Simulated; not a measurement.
# VMoS₃: competing structures

Level of theory: DFT PBE, scalar-relativistic, plane waves, PAW. All cells share a 420 eV cutoff and Γ-centred k meshes spaced at most about 0.3 Å⁻¹ (about 0.25 or finer for metals, 2π included). Spin is collinear in cells that carry moments; the others ran without spin or lost their moments.

The zero of energy is the elements' standard structures at the same level; no fitted shifts are applied.

These are static total energies at zero pressure. Only the structures computed here compete, so a lower one can exist. For metals, differences of a few meV/atom aren't resolved. In Amm2 an odd number of electrons in the primitive cell allows no gap without spin; a larger cell or a magnetic state could open one. A magnetic state wasn't ruled out in cells without spin, among them Amm2. No Hubbard U is applied to the 3d shell of V. The reference form of S is held partly by dispersion forces, which this level lacks. Another magnetic order may lie lower.

Invented guesses were relaxed alike, and ends that match in structure, energy and magnetic state were merged. ΔE counts from the first row. Coordination counts S atoms around Mo and V (those within 1.25 times the shortest such distance or 1.15 times the sum of covalent radii).

| # | reached from | type and space group | atoms | Å³/atom | coordination | ΔE (meV/atom) | gap on mesh (eV) | moments |
| --- | --- | --- | --- | --- | --- | --- | --- | --- |
| 1 | a cell proposed by chemical analogy | ilmenite, R-3 (No. 148) | 10 | 16.5 | V 6, Mo 6 | 0 | 0.00 | opposed, 1.1 μB |
| 2 | a cell proposed by chemical analogy | ilmenite, R-3 (No. 148) | 10 | 16.2 | V 6, Mo 6 | 13 | 0.00 | none |
| 3 | a cell proposed by chemical analogy | R-3 (No. 148) | 10 | 16.5 | V 6, Mo 6 | 14 | 0.00 | opposed, unequal moments (V +1.5, V -0.5 μB) |
| 4 | ZrPbO3 type (Amm2) | Amm2 (No. 38) | 5 | 16.4 | V 6, Mo 6 | 368 | 0.00 | none |

The lowest: Space group R-3 (No. 148), trigonal, a = 5.728 Å, c = 17.439 Å. V has 6 S at 2.35–2.41 Å and 1 Mo at 2.91 Å; Mo is surrounded by 6 S at 2.42–2.44 Å and 1 V at 2.91 Å; S has 2 V at 2.35–2.41 Å and 2 Mo at 2.42–2.44 Å. Its energy over the elements is −0.76 eV/atom. It lies below the elements, which doesn't yet make it stable against other compounds or structures. An observed structure of this formula, if there is one, may be missing.

```
V Mo S
1.0
     2.86382    1.65343    5.81293
    -2.86382    1.65343    5.81293
     0.00000   -3.30686    5.81293
V Mo S
2 2 6
Direct
  0.66699 0.66699 0.66699
  0.33301 0.33301 0.33301
  0.83401 0.83401 0.83401
  0.16599 0.16599 0.16599
  0.90844 0.58570 0.25946
  0.25946 0.90844 0.58570
  0.58570 0.25946 0.90844
  0.09156 0.41430 0.74054
  0.74054 0.09156 0.41430
  0.41430 0.74054 0.09156
```

The second: Space group R-3 (No. 148), trigonal, a = 5.647 Å, c = 17.578 Å. V is surrounded by 6 S at 2.33–2.39 Å and 1 Mo at 2.93 Å; Mo has 6 S at 2.41–2.45 Å and 1 V at 2.93 Å; S has 2 V at 2.33–2.39 Å and 2 Mo at 2.41–2.45 Å. Counting S atoms around Mo and V, the first and the second both have V 6, Mo 6. The first is the arrangement of the second with opposed moments near 1.1 μB. Cells relaxed within their symmetry can be saddle points.

Space group R-3:H (No. 148). a = 5.647 Å, b = 5.647 Å, c = 17.578 Å, α = 90.00°, β = 90.00°, γ = 120.00°
```csv
atom,site,symmetry,x,y,z
V,6c,3.,0.6667,0.3333,0.0007
Mo,6c,3.,0.6667,0.3333,0.1672
S,18f,1,0.3375,0.3434,0.2523
```

Some candidate types were left out of the draw beforehand, so a known form may be missing.
